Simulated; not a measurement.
A relaxation computed with an electronic-structure code, from input to last step.

```yaml
crystal:
  lattice:
    - [4.6429769761, 0.0, 0.0]
    - [-2.321488488, 4.0209360106, 0.0]
    - [0.0, 0.0, 4.9001803916]
  atoms:
    - { symbol: Zr, position: [0.0, 0.0, 0.5] }
    - { symbol: Zr, position: [0.3333333333, 0.6666666667, 0.0] }
    - { symbol: Zr, position: [0.6666666667, 0.3333333333, 0.0] }
    - { symbol: Sn, position: [0.0, 0.0, 0.0] }
basis:
  ecutwfc: 420
kpoints:
  mp_grid: { grid: [6, 6, 4] }
hamiltonian:
  xc: pbe
scf:
  occupations: { method: gaussian, width: 0.1 }
  lower_state_search: "off"
output:
  forces: true
  stress: true
  eigenvalues: true
relax:
  adjacent_minimum: "off"
  f_tol: 0.04
  max_steps: 70
  cell: { stress_tol: 0.4 }
```

```bash
dft run input.yaml --threads 1 --pin off --max-ram 2560MiB --backend cpu --events-out ev --progress --plain --runs-dir out
```

The calculation used DFT PBE, scalar-relativistic, plane waves, PAW.

Of 6 frames 6 are shown, positions in Å and forces in eV/Å; the SCF threshold varies from step to step. Steps run on the plane waves of an earlier cell, with a Pulay correction in the pressure. The basis is chosen afresh for the last frame, the zero of the energies, and at times for earlier ones too; energy and pressure step there, also at an unchanged geometry. Here that happened at step 6 (-2 meV/atom, 0.0 GPa); the frames before carry an error of that size.

```xyz
4
Lattice="4.6430 0.0000 0.0000 -2.3215 4.0209 0.0000 0.0000 0.0000 4.9002" Properties=species:S:1:pos:R:3:forces:R:3 pbc="T T T" step=1 free_energy_over_end_meV_per_atom=588.37 pressure_GPa=32.85
Zr    0.0000    0.0000    2.4501    0.0000    0.0000    0.0000
Zr    0.0000    2.6806    0.0000    0.0000    0.0000    0.0000
Zr    2.3215    1.3403    0.0000    0.0000    0.0000    0.0000
Sn    0.0000    0.0000    0.0000    0.0000    0.0000    0.0000
4
Lattice="4.8385 0.0000 0.0000 -2.4192 4.1903 0.0000 0.0000 0.0000 5.1391" Properties=species:S:1:pos:R:3:forces:R:3 pbc="T T T" step=2 free_energy_over_end_meV_per_atom=148.48 pressure_GPa=13.25
Zr    0.0000    0.0000    2.5695    0.0000    0.0000    0.0000
Zr    0.0000    2.7935    0.0000    0.0000    0.0000    0.0000
Zr    2.4192    1.3968    0.0000    0.0000    0.0000    0.0000
Sn    0.0000    0.0000    0.0000    0.0000    0.0000    0.0000
4
Lattice="4.9950 0.0000 0.0000 -2.4975 4.3258 0.0000 0.0000 0.0000 5.3206" Properties=species:S:1:pos:R:3:forces:R:3 pbc="T T T" step=3 free_energy_over_end_meV_per_atom=15.34 pressure_GPa=3.37
Zr    0.0000    0.0000    2.6603    0.0000    0.0000    0.0000
Zr    0.0000    2.8838    0.0000    0.0000    0.0000    0.0000
Zr    2.4975    1.4419    0.0000    0.0000    0.0000    0.0000
Sn    0.0000    0.0000    0.0000    0.0000    0.0000    0.0000
4
Lattice="5.0498 0.0000 0.0000 -2.5249 4.3732 0.0000 0.0000 0.0000 5.3958" Properties=species:S:1:pos:R:3:forces:R:3 pbc="T T T" step=4 free_energy_over_end_meV_per_atom=2.69 pressure_GPa=0.57
Zr    0.0000    0.0000    2.6979    0.0000    0.0000    0.0000
Zr    0.0000    2.9155    0.0000    0.0000    0.0000    0.0000
Zr    2.5249    1.4577    0.0000    0.0000    0.0000    0.0000
Sn    0.0000    0.0000    0.0000    0.0000    0.0000    0.0000
4
Lattice="5.0586 0.0000 0.0000 -2.5293 4.3809 0.0000 0.0000 0.0000 5.4203" Properties=species:S:1:pos:R:3:forces:R:3 pbc="T T T" step=5 free_energy_over_end_meV_per_atom=2.24 pressure_GPa=0.00
Zr    0.0000    0.0000    2.7102    0.0000    0.0000    0.0000
Zr    0.0000    2.9206    0.0000    0.0000    0.0000    0.0000
Zr    2.5293    1.4603    0.0000    0.0000    0.0000    0.0000
Sn    0.0000    0.0000    0.0000    0.0000    0.0000    0.0000
4
Lattice="5.0586 0.0000 0.0000 -2.5293 4.3809 0.0000 0.0000 0.0000 5.4203" Properties=species:S:1:pos:R:3:forces:R:3 pbc="T T T" step=6 free_energy_over_end_meV_per_atom=0.00 pressure_GPa=0.05
Zr    0.0000    0.0000    2.7102    0.0000    0.0000    0.0000
Zr    0.0000    2.9206    0.0000    0.0000    0.0000    0.0000
Zr    2.5293    1.4603    0.0000    0.0000    0.0000    0.0000
Sn    0.0000    0.0000    0.0000    0.0000    0.0000    0.0000
```

The start puts this composition into another compound's structure type, which needn't suit it. The cell swells from 22.9 to 30.0 Å³ an atom, so the end can be far from any stable crystal. At the end the space group is P6/mmm (tolerance 0.05 Å).

The run took 21 s on 1 thread of Arm Neoverse V2, with other jobs on the host, peak memory 0.4 GiB.

The k mesh is coarse.